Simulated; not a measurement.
## How far is this MgTe from the hull?

Computed with DFT PBE, scalar-relativistic, plane waves, PAW. Settings: cutoff 420 eV, Γ-centred meshes spaced at most about 0.3 Å⁻¹ (2π included), Gaussian smearing. No spin polarisation.

Formation energies are uncorrected and refer to the elements' standard structures at the same level.

All energies are static (0 K, no zero-point motion). Spin–orbit coupling, which can matter for Te, is left out. The reference form of Te is held partly by dispersion forces, which this level lacks.

The competitors are the elements and 2 reference phases of this chemical system (from databases or known types: MgTe, MgTe2), relaxed at the same level; other known phases may be missing.

The candidate was reached from: 4-connected net, two elements alternating.

```cif
data_structure
_symmetry_space_group_name_H-M 'F-43m'
_symmetry_Int_Tables_number 216
_cell_length_a 12.1831
_cell_length_b 12.1831
_cell_length_c 12.1831
_cell_angle_alpha 90.000
_cell_angle_beta 90.000
_cell_angle_gamma 90.000
_cell_volume 1808.31
loop_
_atom_site_label
_atom_site_type_symbol
_atom_site_symmetry_multiplicity
_atom_site_Wyckoff_symbol
_atom_site_fract_x
_atom_site_fract_y
_atom_site_fract_z
_atom_site_occupancy
Mg1 Mg 4 c 0.25000 0.25000 0.25000 1
Mg2 Mg 16 e 0.38759 0.38759 0.88759 1
Te1 Te 16 e 0.12020 0.37980 0.37980 1
Te2 Te 4 d 0.25000 0.25000 0.75000 1
```

**Question.** Is it stable, and against what?

**Answer.** Not the lowest form: another structure of the same formula lies lower. Its formation energy is -0.773 eV/atom. The lowest competing phase at this composition is this:

```csv
phase,space group,source,share of atoms,ΔE_f (eV/atom)
MgTe,P6_3mc (No. 186),Materials Project,1.0000,-0.883
```

The candidate lies 110 meV/atom above this phase. The candidate matches no cell in the subsets of the Crystallography Open Database and the Materials Project at hand. It is metastable at best. Whether it is a true minimum wasn't tested by phonons.
